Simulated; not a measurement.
Input and steps of a relaxation of cell and atoms on LaYN2 as one 8-atom ordering (Pmc2_1) on the wurtzite lattice (PBE). The starting cell was estimated from covalent radii.

```yaml
crystal:
  lattice:
    - [4.1246141282, 0.0, 0.0]
    - [0.0, 7.1440412317, 0.0]
    - [0.0, 0.0, 6.7354948714]
  atoms:
    - { symbol: "Y", position: [0.0, 0.3333333333, 0.0] }
    - { symbol: La, position: [0.5, 0.8333333333, 0.0] }
    - { symbol: La, position: [0.5, 0.1666666667, 0.5] }
    - { symbol: "Y", position: [0.0, 0.6666666667, 0.5] }
    - { symbol: "N", position: [0.0, 0.3333333333, 0.625] }
    - { symbol: "N", position: [0.5, 0.8333333333, 0.625] }
    - { symbol: "N", position: [0.5, 0.1666666667, 0.125] }
    - { symbol: "N", position: [0.0, 0.6666666667, 0.125] }
kpoints:
  mp_grid: { grid: [6, 4, 4] }
hamiltonian:
  xc: pbe
scf:
  occupations: { method: fermi_dirac, width: 0.02 }
relax:
  f_tol: 0.005
  cell: {}
```

The trajectory has 14 recorded frames, each with positions in Å and forces in eV/Å. The last, and any step after a large change of cell, is solved on a basis re-selected at its cell; pressure is positive in compression.

Step 1: energy 0.0 meV/atom from step 1, largest force component 0.738 eV/Å, pressure -13.38 GPa
```xyz
8
Lattice="4.1246 0.0000 0.0000 0.0000 7.1440 0.0000 0.0000 0.0000 6.7355" Properties=species:S:1:pos:R:3:forces:R:3 pbc="T T T"
Y     0.0000    2.3813    0.0000    0.0000    0.2405    0.1750
La    2.0623    5.9534    0.0000    0.0000   -0.2526    0.2299
La    2.0623    1.1907    3.3677    0.0000    0.2526    0.2299
Y     0.0000    4.7627    3.3677    0.0000   -0.2405    0.1750
N     0.0000    2.3813    4.2097    0.0000    0.6353    0.3333
N     2.0623    5.9534    4.2097    0.0000   -0.6523   -0.7382
N     2.0623    1.1907    0.8419    0.0000    0.6523   -0.7382
N     0.0000    4.7627    0.8419    0.0000   -0.6353    0.3333
```

Step 2: energy -228.7 meV/atom from step 1, largest force component 0.474 eV/Å, pressure -6.34 GPa
```xyz
8
Lattice="3.9649 0.0000 0.0000 0.0000 6.8720 0.0000 0.0000 0.0000 6.4044" Properties=species:S:1:pos:R:3:forces:R:3 pbc="T T T"
Y     0.0000    2.3129    0.0145    0.0000    0.1358    0.0790
La    1.9824    5.7040    0.0167    0.0000   -0.1232    0.1930
La    1.9824    1.1680    3.2189    0.0000    0.1232    0.1930
Y     0.0000    4.5591    3.2167    0.0000   -0.1358    0.0790
N     0.0000    2.3419    4.0321    0.0000    0.3846    0.2025
N     1.9824    5.6744    3.9422    0.0000   -0.3702   -0.4743
N     1.9824    1.1976    0.7400    0.0000    0.3702   -0.4743
N     0.0000    4.5301    0.8299    0.0000   -0.3846    0.2025
```

Step 3: energy -281.8 meV/atom from step 1, largest force component 0.235 eV/Å, pressure +1.17 GPa
```xyz
8
Lattice="3.8916 0.0000 0.0000 0.0000 6.7776 0.0000 0.0000 0.0000 6.0678" Properties=species:S:1:pos:R:3:forces:R:3 pbc="T T T"
Y     0.0000    2.2999    0.0342    0.0000   -0.0988    0.0965
La    1.9458    5.6104    0.0567    0.0000    0.0003    0.0949
La    1.9458    1.1672    3.0906    0.0000   -0.0003    0.0949
Y     0.0000    4.4777    3.0681    0.0000    0.0988    0.0965
N     0.0000    2.3624    3.8295    0.0000   -0.2348   -0.0821
N     1.9458    5.5498    3.6643    0.0000    0.1661   -0.1093
N     1.9458    1.2278    0.6304    0.0000   -0.1661   -0.1093
N     0.0000    4.4152    0.7956    0.0000    0.2348   -0.0821
```

Step 4: energy -289.6 meV/atom from step 1, largest force component 0.171 eV/Å, pressure -0.04 GPa
```xyz
8
Lattice="3.9531 0.0000 0.0000 0.0000 6.8791 0.0000 0.0000 0.0000 5.9257" Properties=species:S:1:pos:R:3:forces:R:3 pbc="T T T"
Y     0.0000    2.3202    0.0699    0.0000    0.0069   -0.0286
La    1.9765    5.6837    0.0800    0.0000    0.0669    0.1706
La    1.9765    1.1954    3.0429    0.0000   -0.0669    0.1706
Y     0.0000    4.5588    3.0328    0.0000   -0.0069   -0.0286
N     0.0000    2.3853    3.7184    0.0000    0.0315   -0.0477
N     1.9765    5.6637    3.5389    0.0000   -0.0528   -0.0943
N     1.9765    1.2154    0.5760    0.0000    0.0528   -0.0943
N     0.0000    4.4937    0.7555    0.0000   -0.0315   -0.0477
```

Step 5 (rejected): energy -273.4 meV/atom from step 1, largest force component 0.914 eV/Å, pressure -1.09 GPa
```xyz
8
Lattice="4.0291 0.0000 0.0000 0.0000 7.0692 0.0000 0.0000 0.0000 5.6485" Properties=species:S:1:pos:R:3:forces:R:3 pbc="T T T"
Y     0.0000    2.4041    0.0595    0.0000    0.5008    0.7269
La    2.0146    5.9439    0.2020    0.0000   -0.9144   -0.5171
La    2.0146    1.1253    3.0263    0.0000    0.9144   -0.5171
Y     0.0000    4.6651    2.8837    0.0000   -0.5008    0.7269
N     0.0000    2.4254    3.4397    0.0000   -0.1937    0.0332
N     2.0146    5.7547    3.3595    0.0000    0.1612   -0.2429
N     2.0146    1.3146    0.5352    0.0000   -0.1612   -0.2429
N     0.0000    4.6438    0.6154    0.0000    0.1937    0.0332
```

Step 6: energy -293.1 meV/atom from step 1, largest force component 0.081 eV/Å, pressure -0.07 GPa
```xyz
8
Lattice="3.9869 0.0000 0.0000 0.0000 6.9630 0.0000 0.0000 0.0000 5.7749" Properties=species:S:1:pos:R:3:forces:R:3 pbc="T T T"
Y     0.0000    2.3675    0.0884    0.0000   -0.0562    0.0755
La    1.9934    5.7737    0.1212    0.0000   -0.0228    0.0617
La    1.9934    1.1892    3.0087    0.0000    0.0228    0.0617
Y     0.0000    4.5954    2.9759    0.0000    0.0562    0.0755
N     0.0000    2.4005    3.5935    0.0000    0.0327   -0.0813
N     1.9934    5.7167    3.4155    0.0000   -0.0536   -0.0559
N     1.9934    1.2463    0.5280    0.0000    0.0536   -0.0559
N     0.0000    4.5625    0.7061    0.0000   -0.0327   -0.0813
```

Step 7: energy -294.7 meV/atom from step 1, largest force component 0.038 eV/Å, pressure -0.04 GPa
```xyz
8
Lattice="4.0195 0.0000 0.0000 0.0000 7.0215 0.0000 0.0000 0.0000 5.6414" Properties=species:S:1:pos:R:3:forces:R:3 pbc="T T T"
Y     0.0000    2.3827    0.1168    0.0000    0.0134    0.0349
La    2.0097    5.8194    0.1568    0.0000   -0.0336    0.0047
La    2.0097    1.2021    2.9775    0.0000    0.0336    0.0047
Y     0.0000    4.6388    2.9375    0.0000   -0.0134    0.0349
N     0.0000    2.4257    3.4780    0.0000   -0.0083   -0.0377
N     2.0097    5.7621    3.3002    0.0000   -0.0127   -0.0019
N     2.0097    1.2594    0.4795    0.0000    0.0127   -0.0019
N     0.0000    4.5958    0.6573    0.0000    0.0083   -0.0377
```

Step 8: energy -294.9 meV/atom from step 1, largest force component 0.034 eV/Å, pressure +0.05 GPa
```xyz
8
Lattice="4.0265 0.0000 0.0000 0.0000 7.0450 0.0000 0.0000 0.0000 5.5958" Properties=species:S:1:pos:R:3:forces:R:3 pbc="T T T"
Y     0.0000    2.3958    0.1275    0.0000   -0.0337    0.0097
La    2.0133    5.8383    0.1665    0.0000    0.0138    0.0060
La    2.0133    1.2068    2.9644    0.0000   -0.0138    0.0060
Y     0.0000    4.6492    2.9255    0.0000    0.0337    0.0097
N     0.0000    2.4311    3.4374    0.0000    0.0150   -0.0192
N     2.0133    5.7777    3.2634    0.0000   -0.0178    0.0035
N     2.0133    1.2673    0.4654    0.0000    0.0178    0.0035
N     0.0000    4.6140    0.6395    0.0000   -0.0150   -0.0192
```

Step 9: energy -295.0 meV/atom from step 1, largest force component 0.007 eV/Å, pressure 0.00 GPa
```xyz
8
Lattice="4.0289 0.0000 0.0000 0.0000 7.0607 0.0000 0.0000 0.0000 5.5765" Properties=species:S:1:pos:R:3:forces:R:3 pbc="T T T"
Y     0.0000    2.4006    0.1321    0.0000   -0.0005   -0.0001
La    2.0145    5.8520    0.1714    0.0000    0.0035    0.0004
La    2.0145    1.2087    2.9597    0.0000   -0.0035    0.0004
Y     0.0000    4.6601    2.9203    0.0000    0.0005   -0.0001
N     0.0000    2.4383    3.4174    0.0000   -0.0024   -0.0023
N     2.0145    5.7874    3.2497    0.0000    0.0069    0.0020
N     2.0145    1.2733    0.4615    0.0000   -0.0069    0.0020
N     0.0000    4.6224    0.6292    0.0000    0.0024   -0.0023
```

Step 10: energy -295.0 meV/atom from step 1, largest force component 0.008 eV/Å, pressure 0.00 GPa
```xyz
8
Lattice="4.0299 0.0000 0.0000 0.0000 7.0652 0.0000 0.0000 0.0000 5.5695" Properties=species:S:1:pos:R:3:forces:R:3 pbc="T T T"
Y     0.0000    2.4020    0.1335    0.0000    0.0031    0.0001
La    2.0150    5.8563    0.1730    0.0000    0.0006   -0.0010
La    2.0150    1.2089    2.9578    0.0000   -0.0006   -0.0010
Y     0.0000    4.6632    2.9182    0.0000   -0.0031    0.0001
N     0.0000    2.4393    3.4109    0.0000    0.0083    0.0028
N     2.0150    5.7925    3.2445    0.0000   -0.0065   -0.0019
N     2.0150    1.2728    0.4597    0.0000    0.0065   -0.0019
N     0.0000    4.6259    0.6262    0.0000   -0.0083    0.0028
```

Step 11: energy -295.0 meV/atom from step 1, largest force component 0.002 eV/Å, pressure -0.01 GPa
```xyz
8
Lattice="4.0301 0.0000 0.0000 0.0000 7.0658 0.0000 0.0000 0.0000 5.5690" Properties=species:S:1:pos:R:3:forces:R:3 pbc="T T T"
Y     0.0000    2.4026    0.1338    0.0000    0.0016   -0.0025
La    2.0150    5.8570    0.1729    0.0000   -0.0010    0.0022
La    2.0150    1.2088    2.9574    0.0000    0.0010    0.0022
Y     0.0000    4.6633    2.9183    0.0000   -0.0016   -0.0025
N     0.0000    2.4397    3.4107    0.0000    0.0019   -0.0005
N     2.0150    5.7920    3.2438    0.0000    0.0008    0.0008
N     2.0150    1.2738    0.4593    0.0000   -0.0008    0.0008
N     0.0000    4.6261    0.6262    0.0000   -0.0019   -0.0005
```

Step 12: energy -293.1 meV/atom from step 1, largest force component 0.002 eV/Å, pressure -0.17 GPa
```xyz
8
Lattice="4.0301 0.0000 0.0000 0.0000 7.0658 0.0000 0.0000 0.0000 5.5690" Properties=species:S:1:pos:R:3:forces:R:3 pbc="T T T"
Y     0.0000    2.4026    0.1338    0.0000    0.0016   -0.0021
La    2.0150    5.8570    0.1729    0.0000   -0.0009    0.0021
La    2.0150    1.2088    2.9574    0.0000    0.0009    0.0021
Y     0.0000    4.6633    2.9183    0.0000   -0.0016   -0.0021
N     0.0000    2.4397    3.4107    0.0000    0.0020   -0.0006
N     2.0150    5.7920    3.2438    0.0000    0.0008    0.0007
N     2.0150    1.2738    0.4593    0.0000   -0.0008    0.0007
N     0.0000    4.6261    0.6262    0.0000   -0.0020   -0.0006
```

Step 13: energy -293.2 meV/atom from step 1, largest force component 0.003 eV/Å, pressure +0.03 GPa
```xyz
8
Lattice="4.0328 0.0000 0.0000 0.0000 7.0758 0.0000 0.0000 0.0000 5.5401" Properties=species:S:1:pos:R:3:forces:R:3 pbc="T T T"
Y     0.0000    2.4068    0.1390    0.0000    0.0013    0.0033
La    2.0164    5.8658    0.1784    0.0000   -0.0017    0.0017
La    2.0164    1.2100    2.9485    0.0000    0.0017    0.0017
Y     0.0000    4.6690    2.9090    0.0000   -0.0013    0.0033
N     0.0000    2.4434    3.3861    0.0000   -0.0009   -0.0023
N     2.0164    5.7991    3.2216    0.0000    0.0007   -0.0028
N     2.0164    1.2767    0.4515    0.0000   -0.0007   -0.0028
N     0.0000    4.6324    0.6160    0.0000    0.0009   -0.0023
```

Step 14: energy -293.2 meV/atom from step 1, largest force component 0.003 eV/Å, pressure +0.03 GPa
```xyz
8
Lattice="4.0328 0.0000 0.0000 0.0000 7.0758 0.0000 0.0000 0.0000 5.5401" Properties=species:S:1:pos:R:3:forces:R:3 pbc="T T T"
Y     0.0000    2.4068    0.1390    0.0000    0.0013    0.0034
La    2.0164    5.8658    0.1784    0.0000   -0.0017    0.0017
La    2.0164    1.2100    2.9485    0.0000    0.0017    0.0017
Y     0.0000    4.6690    2.9090    0.0000   -0.0013    0.0034
N     0.0000    2.4434    3.3861    0.0000   -0.0008   -0.0024
N     2.0164    5.7991    3.2216    0.0000    0.0007   -0.0028
N     2.0164    1.2767    0.4515    0.0000   -0.0007   -0.0028
N     0.0000    4.6324    0.6160    0.0000    0.0008   -0.0024
```

The walk took 12 steps and changed the volume by -20.3 %. The last SCF, on a fresh basis, lies 293 meV an atom below the first. Final cell: the symmetry is Pmc2_1 (No. 26, orthorhombic); conventional cell a = 4.033 Å, b = 7.076 Å, c = 5.540 Å, 19.76 Å³ an atom. Y is surrounded by 4 N at 2.28–2.33 Å; La is surrounded by 4 N at 2.40–2.50 Å; N is surrounded by 2 Y at 2.28–2.29 Å and 2 La at 2.40 Å; N is surrounded by 2 Y at 2.33 Å and 2 La at 2.50 Å.

Run as `dft run input.yaml --threads 4 --pin off --max-ram 6451MiB --backend cpu --events-out ev --progress --plain --runs-dir out`. It took 110 s on 4 threads of Arm Neoverse V1 (shared host), load about 0.6 per core; peak host memory 0.62 GiB.

All values are calculated for a non-magnetic cell, which may be hypothetical.
